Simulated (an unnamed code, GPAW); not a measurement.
## furan-2,5-dithiol between two Al chains: relaxation, then transmission at several levels

How well does furan-2,5-dithiol between two Al chains conduct once its atoms have relaxed, and how much do cheaper levels lose?

Calculated with GPAW 26.7.0 and the unnamed code; unnamed-code plane waves; relaxation of the junction with the lead ends held; PAW set soft_1, in the first sound run; inputs show where later runs differ.

## (1) Starting point

The cell holds 23 atoms: 14 Al, 2 S, 4 C, 1 O and 2 H. Cell: a = 13.992 Å, b = 9.000 Å, c = 39.055 Å, α = 90.0°, β = 90.0°, γ = 90.0°. Regions: left lead, 7 atoms (7 Al); channel, 9 atoms (2 S, 4 C, 1 O and 2 H); right lead, 7 atoms (7 Al). Vacuum lies along a and b. The structure is stacked along c, and the current runs across the ab planes.

## (2) Relaxation

Transmission follows bond lengths closely, so the atoms between the held lead ends are relaxed first, from a slightly shaken start that lets symmetry break.

input.yaml

```yaml
crystal:
  lattice:
    - [13.9918228596, 0.0, 0.0]
    - [0.0, 9.0, 0.0]
    - [0.0, 0.0, 39.0554433657]
  atoms:
    - { symbol: Al, position: [0.5, 0.5, 0.0307255506] }
    - { symbol: Al, position: [0.5, 0.5, 0.0921766517] }
    - { symbol: Al, position: [0.5, 0.5, 0.1536277528] }
    - { symbol: Al, position: [0.5, 0.5, 0.215078854] }
    - { symbol: Al, position: [0.5, 0.5, 0.2765299551] }
    - { symbol: Al, position: [0.5011862513, 0.5007253354, 0.3379365119] }
    - { symbol: Al, position: [0.4950279471, 0.5014383139, 0.3977988794] }
    - { symbol: S, position: [0.3637856227, 0.5020180232, 0.4269582149] }
    - { symbol: C, position: [0.3791491639, 0.5009933792, 0.4700475243] }
    - { symbol: O, position: [0.4652320768, 0.5050255006, 0.4845566366] }
    - { symbol: H, position: [0.2317894046, 0.4975836547, 0.4914548759] }
    - { symbol: C, position: [0.3081102113, 0.5008539212, 0.495556203] }
    - { symbol: C, position: [0.4537567842, 0.4979434625, 0.5197600475] }
    - { symbol: C, position: [0.3554178359, 0.5001740127, 0.5284329603] }
    - { symbol: S, position: [0.5502730638, 0.4998479602, 0.5495609913] }
    - { symbol: H, position: [0.3251387784, 0.4945971389, 0.5524417914] }
    - { symbol: Al, position: [0.5038742728, 0.5067837184, 0.5996337957] }
    - { symbol: Al, position: [0.5012224438, 0.5000150714, 0.6615669934] }
    - { symbol: Al, position: [0.5, 0.5, 0.7234700449] }
    - { symbol: Al, position: [0.5, 0.5, 0.784921146] }
    - { symbol: Al, position: [0.5, 0.5, 0.8463722472] }
    - { symbol: Al, position: [0.5, 0.5, 0.9078233483] }
    - { symbol: Al, position: [0.5, 0.5, 0.9692744494] }
kpoints:
  mp_grid: { grid: [1, 1, 2] }
hamiltonian:
  xc: pbe
  pseudopotentials: { kind: paw, paw: { folder: soft_1 } }
scf:
  occupations: { method: fermi_dirac, width: 0.1 }
relax:
  f_tol: 0.03
  max_steps: 80
  constraints: [{ sites: [0, 1, 2, 3, 4, 18, 19, 20, 21, 22] }]
```

Run with:

```console
$ dft run input.yaml --threads 4 --pin off --max-ram 8192MiB --backend cpu --events-out ev --progress --plain --runs-dir out
```

Numbers of over 12 decimals in the logs are rounded to 6 here.

Log:

```text
Engine: dft, aarch64-unknown-linux-gnu
Pseudopotentials: kind: paw
Pseudopotential: Al, paw, valence charge 3, recommended cutoff 420 eV (normal), soft_1/Al.paw
Pseudopotential: S, paw, valence charge 6, recommended cutoff 420 eV (normal), soft_1/S.paw
Pseudopotential: C, paw, valence charge 4, recommended cutoff 420 eV (normal), soft_1/C.paw
Pseudopotential: O, paw, valence charge 6, recommended cutoff 420 eV (normal), soft_1/O.paw
Pseudopotential: H, paw, valence charge 1, recommended cutoff 420 eV (normal), soft_1/H.paw
Functional definition: PBE
  parameter kappa = 0.804
  parameter beta = 0.066725
  exchange = pbe_x(kappa = kappa, mu = beta*pi^2/3)
  correlation = pbe_c(beta = beta)
Crystal: 23 atoms, lattice volume = 4918.112 Å³
Basis set: ecut = 420 eV, 95999 PW (Γ), exchange–correlation on 192×128×540 points (8 copies of the dense FFT grid, shifted against one another)
Bands: 62, of which v1, the nominal top of the filled ones, is band 39 counted from 1 (38 counted from 0)
Symmetry: 1 space group operations
Space group: P1 (ITA 1), of the structure as read, at distance tolerance 1.7e-4 Å
k-points: 2
Non-local potential: Al, projectors of the file, l = 0: 2, l = 1: 2, l = 2: 1
Non-local potential: S, projectors of the file, l = 0: 2, l = 1: 2, l = 2: 1
Non-local potential: C, projectors of the file, l = 0: 2, l = 1: 2, l = 2: 1
Non-local potential: O, projectors of the file, l = 0: 2, l = 1: 2, l = 2: 1
Non-local potential: H, projectors of the file, l = 0: 2, l = 1: 1
PAW form: soft (Blöchl's): semilocal exchange-correlation on the pseudo side does not see the compensation charge
PAW one-centre angular grid: Al, 110 points (default); XC on 64 Gauss nodes
PAW one-centre angular grid: S, 110 points (default); XC on 64 Gauss nodes
PAW one-centre angular grid: C, 110 points (default); XC on 64 Gauss nodes
PAW one-centre angular grid: O, 110 points (default); XC on 64 Gauss nodes
PAW one-centre angular grid: H, 110 points (default); XC on 64 Gauss nodes
Initial density: superposition of atomic densities (neutral atoms: chi_scale 0, normalization atom)
Initial wavefunctions: pseudopotential atomic-orbital guess
Functional: x = pbe(κ = 0.804, μ = 0.219515), c = pbe(β = 0.066725)
SCF iter   1: F=—  HF=-10910.517121 eV  |F-HF|=—  |Δ(HF+E_count)|=         —  Δρ=1.81e-2  dr2=2.32e1  ethr=3.10e-3  ⟨swp⟩=11.0  Hψ=803  notcnv=0
preconditioner: auto → LDOS  [metal: Δε(μ)=0.058 eV  Ē_g=5.042 eV  σ=0.100 eV  W_gap=0.14  n_scr=200 (ndim 8)  ℏωp=3.8 eV  f_vac=0.699  D(μ)=21.16/eV (n_scr^D=54)  β→1.0]
SCF iter   2: F=—  HF=-10905.410319 eV  |F-HF|=—  |Δ(HF+E_count)|=    5.11e0  Δρ=1.05e-2  dr2=8.95e0  ethr=3.10e-3  ⟨swp⟩=13.0  Hψ=742  notcnv=0  defer=2
SCF iter   3: F=—  HF=-10903.986016 eV  |F-HF|=—  |Δ(HF+E_count)|=    1.42e0  Δρ=4.27e-3  dr2=1.54e0  ethr=3.10e-3  ⟨swp⟩=8.5  Hψ=402  notcnv=0  defer=2
SCF iter   4: F=—  HF=-10903.714234 eV  |F-HF|=—  |Δ(HF+E_count)|=   2.72e-1  Δρ=1.58e-3  dr2=1.96e-1  ethr=1.97e-3  ⟨swp⟩=5.5  Hψ=275  notcnv=0  defer=4
SCF iter   5: F=—  HF=-10903.700156 eV  |F-HF|=—  |Δ(HF+E_count)|=   1.41e-2  Δρ=6.39e-4  dr2=6.83e-2  ethr=2.52e-4  ⟨swp⟩=5.0  Hψ=265  notcnv=0  defer=3
SCF iter   6: F=—  HF=-10903.699700 eV  |F-HF|=—  |Δ(HF+E_count)|=   4.56e-4  Δρ=3.92e-4  dr2=2.62e-2  ethr=8.76e-5  ⟨swp⟩=3.5  Hψ=260  notcnv=0  defer=1
SCF iter   7: F=—  HF=-10903.699139 eV  |F-HF|=—  |Δ(HF+E_count)|=   5.60e-4  Δρ=1.85e-4  dr2=3.48e-3  ethr=3.36e-5  ⟨swp⟩=2.0  Hψ=187  notcnv=0  defer=1
SCF iter   8: F=—  HF=-10903.698589 eV  |F-HF|=—  |Δ(HF+E_count)|=   5.50e-4  Δρ=5.75e-5  dr2=5.00e-4  ethr=4.46e-6  ⟨swp⟩=2.0  Hψ=202  notcnv=0  defer=1
SCF iter   9: F=—  HF=-10903.698665 eV  |F-HF|=—  |Δ(HF+E_count)|=   7.57e-5  Δρ=3.70e-5  dr2=1.55e-4  ethr=6.40e-7  ⟨swp⟩=2.0  Hψ=179  notcnv=0  defer=1
SCF iter  10: F=—  HF=-10903.698671 eV  |F-HF|=—  |Δ(HF+E_count)|=   6.02e-6  Δρ=1.86e-5  dr2=3.68e-5  ethr=1.99e-7  ⟨swp⟩=2.0  Hψ=202  notcnv=0  defer=1
SCF iter  11: F=-10903.698668 eV  HF=-10903.698669 eV  |F-HF|=6.36e-7  |Δ(HF+E_count)|=   1.78e-6  Δρ=5.95e-6  dr2=4.54e-6  ethr=2.88e-8  ⟨swp⟩=5.0  Hψ=408  notcnv=0
SCF 1 converged in 11 iterations: F = -10903.698668 eV  dr2 = 4.54e-6
  greatest PAW one-centre occupation: 0.865 electrons in one spin orbital (limit 2), on the O atom at site 9 (counted from 0), in its partial waves of l = 0
relax step   1: F+E_penalty+E_count = -10903.69866829 eV  Δ(F+E_penalty+E_count) = +0.000e0 eV  max|allowed force component| = 4.401e0 eV/Å  Δτ_max = 0.0000 Å  (11 SCF iters, dr2 threshold 2.25e-5 eV, accepted)
Initial density: handed on by an earlier stage of this run
Initial wavefunctions: those handed on with the density
iter 1 solved again at ethr=8.62e-4 eV; its pass at ethr=3.10e-3 eV (dr2=6.72e-1 eV) is discarded
SCF iter   1: F=—  HF=-10904.439273 eV  |F-HF|=—  |Δ(HF+E_count)|=         —  Δρ=3.03e-3  dr2=6.28e-1  ethr=8.62e-4  ⟨swp⟩=1.0  Hψ=497  notcnv=0  defer=2
preconditioner: auto → LDOS  [metal: Δε(μ)=0.157 eV  Ē_g=5.335 eV  σ=0.100 eV  W_gap=0.37  n_scr=200 (ndim 8)  ℏωp=4.2 eV  f_vac=0.729  D(μ)=21.43/eV (n_scr^D=54)  β→1.0]
SCF iter   2: F=—  HF=-10904.392054 eV  |F-HF|=—  |Δ(HF+E_count)|=   4.72e-2  Δρ=1.56e-3  dr2=2.38e-1  ethr=8.05e-4  ⟨swp⟩=3.5  Hψ=251  notcnv=0  defer=3
SCF iter   3: F=—  HF=-10904.366067 eV  |F-HF|=—  |Δ(HF+E_count)|=   2.60e-2  Δρ=8.94e-4  dr2=4.94e-2  ethr=3.05e-4  ⟨swp⟩=3.5  Hψ=268  notcnv=0  defer=3
SCF iter   4: F=—  HF=-10904.357200 eV  |F-HF|=—  |Δ(HF+E_count)|=   8.87e-3  Δρ=2.45e-4  dr2=8.51e-3  ethr=6.34e-5  ⟨swp⟩=2.0  Hψ=242  notcnv=0  defer=2
SCF iter   5: F=—  HF=-10904.356568 eV  |F-HF|=—  |Δ(HF+E_count)|=   6.32e-4  Δρ=1.24e-4  dr2=2.15e-3  ethr=1.09e-5  ⟨swp⟩=2.0  Hψ=174  notcnv=0  defer=2
SCF iter   6: F=—  HF=-10904.356572 eV  |F-HF|=—  |Δ(HF+E_count)|=   3.73e-6  Δρ=7.50e-5  dr2=6.11e-4  ethr=2.76e-6  ⟨swp⟩=2.0  Hψ=187  notcnv=0  defer=2
SCF iter   7: F=—  HF=-10904.356556 eV  |F-HF|=—  |Δ(HF+E_count)|=   1.56e-5  Δρ=3.11e-5  dr2=1.26e-4  ethr=7.83e-7  ⟨swp⟩=2.0  Hψ=194  notcnv=0  defer=2
SCF iter   8: F=-10904.356557 eV  HF=-10904.356561 eV  |F-HF|=4.33e-6  |Δ(HF+E_count)|=   4.95e-6  Δρ=1.09e-5  dr2=1.57e-5  ethr=1.28e-7  ⟨swp⟩=3.5  Hψ=479  notcnv=0
SCF 2 converged in 8 iterations: F = -10904.356557 eV  dr2 = 1.57e-5
  greatest PAW one-centre occupation: 0.866 electrons in one spin orbital (limit 2), on the O atom at site 9 (counted from 0), in its partial waves of l = 0
relax step   2: F+E_penalty+E_count = -10904.35655667 eV  Δ(F+E_penalty+E_count) = -6.579e-1 eV  max|allowed force component| = 1.243e0 eV/Å  Δτ_max = 0.1942 Å  (8 SCF iters, dr2 threshold 1.00e-4 eV, accepted)
[...]
relax step  23: F+E_penalty+E_count = -10905.48108710 eV  Δ(F+E_penalty+E_count) = -1.116e-2 eV  max|allowed force component| = 1.049e-1 eV/Å  Δτ_max = 0.1951 Å  (8 SCF iters, dr2 threshold 7.98e-6 eV, accepted)
relax step  24: F+E_penalty+E_count = -10905.48946268 eV  Δ(F+E_penalty+E_count) = -8.376e-3 eV  max|allowed force component| = 1.376e-1 eV/Å  Δτ_max = 0.1955 Å  (8 SCF iters, dr2 threshold 4.52e-6 eV, accepted)
relax step  25: F+E_penalty+E_count = -10905.49553941 eV  Δ(F+E_penalty+E_count) = -6.077e-3 eV  max|allowed force component| = 1.911e-1 eV/Å  Δτ_max = 0.1954 Å  (8 SCF iters, dr2 threshold 1.07e-5 eV, accepted)
relax step  26: F+E_penalty+E_count = -10905.50128389 eV  Δ(F+E_penalty+E_count) = -5.744e-3 eV  max|allowed force component| = 1.987e-1 eV/Å  Δτ_max = 0.1963 Å  (7 SCF iters, dr2 threshold 3.65e-5 eV, accepted)
relax step  27: F+E_penalty+E_count = -10905.50647968 eV  Δ(F+E_penalty+E_count) = -5.196e-3 eV  max|allowed force component| = 2.256e-1 eV/Å  Δτ_max = 0.1998 Å  (7 SCF iters, dr2 threshold 3.95e-5 eV, accepted)
relax step  28: F+E_penalty+E_count = -10905.51094784 eV  Δ(F+E_penalty+E_count) = -4.468e-3 eV  max|allowed force component| = 1.482e-1 eV/Å  Δτ_max = 0.1962 Å  (6 SCF iters, dr2 threshold 5.09e-5 eV, accepted)
relax step  29: F+E_penalty+E_count = -10905.51346330 eV  Δ(F+E_penalty+E_count) = -2.515e-3 eV  max|allowed force component| = 6.785e-2 eV/Å  Δτ_max = 0.0864 Å  (7 SCF iters, dr2 threshold 9.49e-6 eV, accepted)
relax step  30: F+E_penalty+E_count = -10905.51542642 eV  Δ(F+E_penalty+E_count) = -1.963e-3 eV  max|allowed force component| = 6.897e-2 eV/Å  Δτ_max = 0.1950 Å  (9 SCF iters, dr2 threshold 9.64e-7 eV, accepted)
relax step  31: F+E_penalty+E_count = -10905.51622052 eV  Δ(F+E_penalty+E_count) = -7.941e-4 eV  max|allowed force component| = 6.549e-2 eV/Å  Δτ_max = 0.0726 Å  (8 SCF iters, dr2 threshold 9.96e-7 eV, accepted)
relax step  32: F+E_penalty+E_count = -10905.51678642 eV  Δ(F+E_penalty+E_count) = -5.659e-4 eV  max|allowed force component| = 4.109e-2 eV/Å  Δτ_max = 0.0343 Å  (7 SCF iters, dr2 threshold 3.87e-6 eV, accepted)
relax step  33: F+E_penalty+E_count = -10905.51698099 eV  Δ(F+E_penalty+E_count) = -1.946e-4 eV  max|allowed force component| = 3.357e-2 eV/Å  Δτ_max = 0.0442 Å  (10 SCF iters, accepted)
SCF iter   1: F=—  HF=-10905.518948 eV  |F-HF|=—  |Δ(HF+E_count)|=         —  Δρ=6.29e-4  dr2=8.55e-3  ethr=1.03e-4  ⟨swp⟩=2.0  Hψ=282  notcnv=0  defer=1
preconditioner: auto → LDOS  [metal: Δε(μ)=0.209 eV  Ē_g=5.258 eV  σ=0.100 eV  W_gap=0.40  n_scr=200 (ndim 8)  ℏωp=4.2 eV  f_vac=0.728  D(μ)=18.94/eV (n_scr^D=42)  β→1.0]
SCF iter   2: F=—  HF=-10905.518747 eV  |F-HF|=—  |Δ(HF+E_count)|=   2.01e-4  Δρ=3.05e-4  dr2=5.55e-3  ethr=1.10e-5  ⟨swp⟩=2.0  Hψ=208  notcnv=0  defer=1
SCF iter   3: F=—  HF=-10905.517486 eV  |F-HF|=—  |Δ(HF+E_count)|=   1.26e-3  Δρ=1.73e-4  dr2=1.54e-3  ethr=7.12e-6  ⟨swp⟩=2.0  Hψ=187  notcnv=0  defer=1
SCF iter   4: F=—  HF=-10905.517114 eV  |F-HF|=—  |Δ(HF+E_count)|=   3.72e-4  Δρ=2.86e-5  dr2=6.17e-5  ethr=1.97e-6  ⟨swp⟩=2.0  Hψ=187  notcnv=0  defer=1
SCF iter   5: F=—  HF=-10905.517028 eV  |F-HF|=—  |Δ(HF+E_count)|=   8.56e-5  Δρ=1.11e-5  dr2=8.37e-6  ethr=7.91e-8  ⟨swp⟩=2.0  Hψ=185  notcnv=0  defer=1
SCF iter   6: F=—  HF=-10905.517028 eV  |F-HF|=—  |Δ(HF+E_count)|=   5.05e-7  Δρ=3.88e-6  dr2=1.74e-6  ethr=1.07e-8  ⟨swp⟩=2.0  Hψ=187  notcnv=0  defer=1
SCF iter   7: F=—  HF=-10905.517028 eV  |F-HF|=—  |Δ(HF+E_count)|=   3.52e-7  Δρ=1.84e-6  dr2=5.51e-7  ethr=2.23e-9  ⟨swp⟩=2.0  Hψ=187  notcnv=0  defer=1
SCF iter   8: F=—  HF=-10905.517028 eV  |F-HF|=—  |Δ(HF+E_count)|=   1.86e-7  Δρ=8.54e-7  dr2=1.56e-7  ethr=7.07e-10  ⟨swp⟩=2.0  Hψ=177  notcnv=0  defer=1
SCF iter   9: F=-10905.517029 eV  HF=-10905.517029 eV  |F-HF|=9.62e-9  |Δ(HF+E_count)|=   5.71e-8  Δρ=4.12e-7  dr2=2.39e-8  ethr=1.28e-10  ⟨swp⟩=5.0  Hψ=428  notcnv=0
SCF 34 converged in 9 iterations: F = -10905.517029 eV  dr2 = 2.39e-8
relax step  34: F+E_penalty+E_count = -10905.51702850 eV  Δ(F+E_penalty+E_count) = -4.752e-5 eV  max|allowed force component| = 1.532e-2 eV/Å  Δτ_max = 0.0179 Å  (9 SCF iters, accepted)
SCF converged after 9 iterations
Free energy (F): -10905.517029 eV
Harris-Foulkes:  -10905.517029 eV  (|F-HF|=9.62e-9)
Internal energy: -10904.896969 eV  (E = F + TS)
E sigma→0 (E₀):  -10905.206999 eV
Entropy (-TS):   -0.620059 eV (-26.959 meV/atom)
Fermi energy:    -3.401419 eV
--- Per-component energies (eV) ---
  E_band       = -698.674223
  E_kinetic    = 1018.231512
  E_local      = -10699.466770  (includes V_loc(G=0)·N_el)
  E_nonlocal   = 369.246846
  E_hartree    = 4807.955153
  E_xc         = -937.409233
  E_vxc        = -857.024440  (∫ρ·V_xc dr)
  E_paw        = -8353.802999  (= ΣΔE_a)
  E_vpaw       = -145.569686  (= ΣTr[D̂ρ^β])
  E_aug_tail   = -0.001361  (compensation charges beyond the density's cutoff)
  E_ewald      = 2890.349884
  E_smearing   = -0.620059  (= −TS)
  E_closure    = 0.000000  (closes the sum)
  Σ components = -10905.517029   (vs F -10905.517029, Δ=0.00e0)
--- Forces (eV/Å), atoms counted from 1 ---
  atom   1  Al    -0.00698678    -0.00045575    -0.02855978
  atom   2  Al     0.00583280     0.03031945    -0.05171603
  atom   3  Al    -0.00223007    -0.08100642    -0.03549534
  atom   4  Al    -0.00151961     0.10383648    -0.29109706
  atom   5  Al     0.00498150    -0.05201306     0.80284991
  atom   6  Al    -0.00115964     0.00365291    -0.00146034
  atom   7  Al     0.00008214    -0.00289490     0.00266723
  atom   8  S     -0.00284945    -0.00195976     0.00018908
  atom   9  C      0.00101900    -0.01057527     0.00641071
  atom  10  O     -0.00856125    -0.00055358    -0.00571607
  atom  11  H      0.00395492    -0.00057951     0.00405115
  atom  12  C      0.00037181     0.01351542    -0.00853914
  atom  13  C     -0.01525318    -0.00681177    -0.00211920
  atom  14  C      0.01532307    -0.00151267     0.00863533
  atom  15  S      0.00227054     0.00214161     0.00086442
  atom  16  H      0.00261285     0.00338331    -0.00598862
  atom  17  Al     0.00154863    -0.00017250     0.00000949
  atom  18  Al    -0.00089180     0.00094782    -0.00004016
  atom  19  Al    -0.04571740     0.01916892    -0.79748290
  atom  20  Al     0.09745087    -0.02888923     0.29043823
  atom  21  Al    -0.07940686     0.01950919     0.03286660
  atom  22  Al     0.03137369    -0.00274978     0.05060707
  atom  23  Al    -0.00218923    -0.00627166     0.02865427
  max |Σ_I F_I| component: 5.65e-5 eV/Å
--- Relaxed structure (34 steps of the walk, 34 accepted, 0 SCFs on fresh bases) ---
  F+E_penalty+E_count = -10905.51702850 eV   max|allowed force component| = 1.532e-2 eV/Å
  atoms:
    - { symbol: Al, position: [0.500000, 0.5, 0.030726] }
    - { symbol: Al, position: [0.500000, 0.5, 0.0921766517] }
    - { symbol: Al, position: [0.500000, 0.5, 0.1536277528] }
    - { symbol: Al, position: [0.500000, 0.5, 0.215078854] }
    - { symbol: Al, position: [0.500000, 0.5, 0.2765299551] }
    - { symbol: Al, position: [0.501390, 0.648493, 0.333134] }
    - { symbol: Al, position: [0.502525, 0.530620, 0.395388] }
    - { symbol: S, position: [0.503165, 0.690781, 0.439822] }
    - { symbol: C, position: [0.489426, 0.570452, 0.474736] }
    - { symbol: O, position: [0.558228, 0.578852, 0.499962] }
    - { symbol: H, position: [0.357119, 0.441710, 0.469415] }
    - { symbol: C, position: [0.420655, 0.469002, 0.484035] }
    - { symbol: C, position: [0.532137, 0.480569, 0.525392] }
    - { symbol: C, position: [0.448431, 0.410522, 0.516458] }
    - { symbol: S, position: [0.611279, 0.463706, 0.559913] }
    - { symbol: H, position: [0.412310, 0.325415, 0.531268] }
    - { symbol: Al, position: [0.515892, 0.504398, 0.605484] }
    - { symbol: Al, position: [0.592586, 0.464572, 0.666836] }
    - { symbol: Al, position: [0.500000, 0.5, 0.7234700449] }
    - { symbol: Al, position: [0.500000, 0.5, 0.784921] }
    - { symbol: Al, position: [0.500000, 0.5, 0.846372] }
    - { symbol: Al, position: [0.500000, 0.5, 0.9078233483] }
    - { symbol: Al, position: [0.500000, 0.5, 0.9692744494] }
```

Elapsed: 5.7 min, on 4 threads of Arm Neoverse V2, shared host; peak memory 4.4 GiB.

Step by step (22 of 34):

```csv
step,energy less that of the first step (eV),largest force component (eV/Å)
1,0.0000,4.4014
3,-0.9614,0.5435
4,-1.1748,0.5091
6,-1.4932,0.4420
7,-1.5819,0.2647
9,-1.6493,0.2187
10,-1.6583,0.0670
12,-1.6643,0.0894
14,-1.6707,0.1507
15,-1.6818,0.1668
17,-1.7009,0.1965
18,-1.7197,0.1410
20,-1.7447,0.2747
21,-1.7551,0.2178
23,-1.7824,0.1049
25,-1.7969,0.1911
26,-1.8026,0.1987
28,-1.8123,0.1482
29,-1.8148,0.0678
31,-1.8176,0.0655
32,-1.8181,0.0411
34,-1.8184,0.0153
```

The atoms that moved most (Å):

```csv
atom,dx,dy,dz,length
S8,1.950,1.699,0.502,2.635
H16,1.220,-1.523,-0.827,2.119
H11,1.754,-0.503,-0.861,2.017
C9,1.543,0.625,0.183,1.675
C12,1.575,-0.287,-0.450,1.663
C14,1.301,-0.807,-0.468,1.601
O10,1.301,0.664,0.602,1.580
Al6,0.003,1.330,-0.188,1.343
```

This step gave:

```
free energy         : -10905.5170 eV
smearing term TS    : 0.6201 eV
symmetry operations : 1
```

The relaxation lowered the energy of the cell by 1.82 eV.

[end of part 1 of 4]

[Logs are printed without paths, hosts, clocks, repeated set-up lines and the standing remarks that a program may print on its own settings, such as how far it seeks lower states.]

[Hosts, paths, dates, database ids (printed as entryN), source tags and the programs' standing remarks are cut or masked in the printed files.]
